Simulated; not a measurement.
Notes on LaSi$_{2}$Rh$_{2}$

```
Rh Si La
1.0
     0.00000    4.11090    0.00000
     4.11090    0.00000    0.00000
     2.05545    2.05545   -5.13736
Rh Si La
2 2 1
Direct
  0.75000 0.25000 0.50000
  0.25000 0.75000 0.50000
  0.37300 0.37300 0.25400
  0.62700 0.62700 0.74600
  0.00000 0.00000 0.00000
```

Single point with PBE, no spin polarisation. Cutoff 420 eV, PAW datasets, 9×9×9 Γ-centred k mesh, fermi-dirac filling (width 0.0719 eV).

**Forces.** Nearly at rest: the largest force is 0.013 eV/Å.
**Formation energy.** -1.06 eV an atom against the elements' usual phases (free molecules for gases, crystals otherwise, with no correction for O₂ or N₂), so it is bound against them; other compounds may still compete. Relaxing would lower it.
**Stress.** The pressure is 2.9 GPa (compression positive), so with the atoms held at these fractions the cell would first expand.
**Charges.** Bader charges in e: La +1.46, Si +0.15, Rh -0.88. In the mean La gives up most and Rh takes most.
**At the Fermi level.** It is a metal, with about 2.5 states/eV a cell as the mean within 0.25 eV of the Fermi level, mostly Rh d (34 %), La d (30 %) and Si p (23 %).

Origin: a known structure type with other elements, at an estimated volume, so it need not be a known compound. Caveats: f levels without a U or exact exchange are poorly placed.

The run behind this (5 atoms in its input) needed 55 s of wall time on one thread (processor not recorded). The program was a development build.
